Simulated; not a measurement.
Computed with an electronic-structure code, DFT PBE, scalar-relativistic, plane waves, PAW. All cells share a 420 eV cutoff and Γ-centred k meshes spaced at most about 0.3 Å⁻¹ (about 0.25 or finer for metals, 2π included). No spin polarisation.

These are static total energies at zero pressure.

Task: Order these relaxed structures of ScBiTe3 by energy, lowest first, with the energy over the lowest of them.
A. Space group P4/mmm (No. 123), tetragonal, a = 4.176 Å, c = 9.511 Å. Sc is surrounded by 8 Te at 3.34 Å; Bi has 4 Te at 2.95 Å and 2 Te at 3.20 Å; Te on a site of symmetry 4mm is surrounded by 1 Te at 3.11 Å, 1 Bi at 3.20 Å and 4 Sc at 3.34 Å; Te on a site of symmetry 4/mmm has 4 Bi at 2.95 Å.
B. Space group Pm-3m (No. 221), cubic, a = 5.529 Å. Sc has 6 Te at 2.76 Å; Bi has 12 Te at 3.91 Å; Te is surrounded by 2 Sc at 2.76 Å, 4 Bi at 3.91 Å and 8 Te at 3.91 Å.
C. Space group P4mm (No. 99), tetragonal, a = 4.443 Å, c = 8.749 Å. Sc has 5 Te at 2.85–2.95 Å and 4 Bi at 3.77 Å; Bi is surrounded by 4 Te at 3.23 Å and 4 Sc at 3.77 Å; Te on a site of symmetry 2mm is surrounded by 2 Sc at 2.95 Å and 4 Te at 3.14 Å; Te on a site of symmetry 4mm has 1 Sc at 2.85 Å and 4 Bi at 3.23 Å.

Result: C (0 meV/atom), A (49 meV/atom), B (212 meV/atom). Forms: C P4mm; A P4/mmm; B cubic perovskite type, Pm-3m. Counting Te atoms around Bi and Sc (those within 1.25 times the shortest such distance or 1.15 times the sum of covalent radii; the shortest distance is added where it is long for a bond): C has Sc 5, Bi 4; A has Sc 8, Bi 6; B has Sc 6, Bi 12 from 3.9 Å. All come from invented guesses.

Weakly bound directions are ill-defined at this level, which has no dispersion term (P4mm), and this can change margins and order among such cells. These runs have no spin–orbit coupling, which can matter for Bi and Te. Cells relaxed within their symmetry can be saddle points. Some types were kept out of the candidates beforehand, so the set may lack a known form.
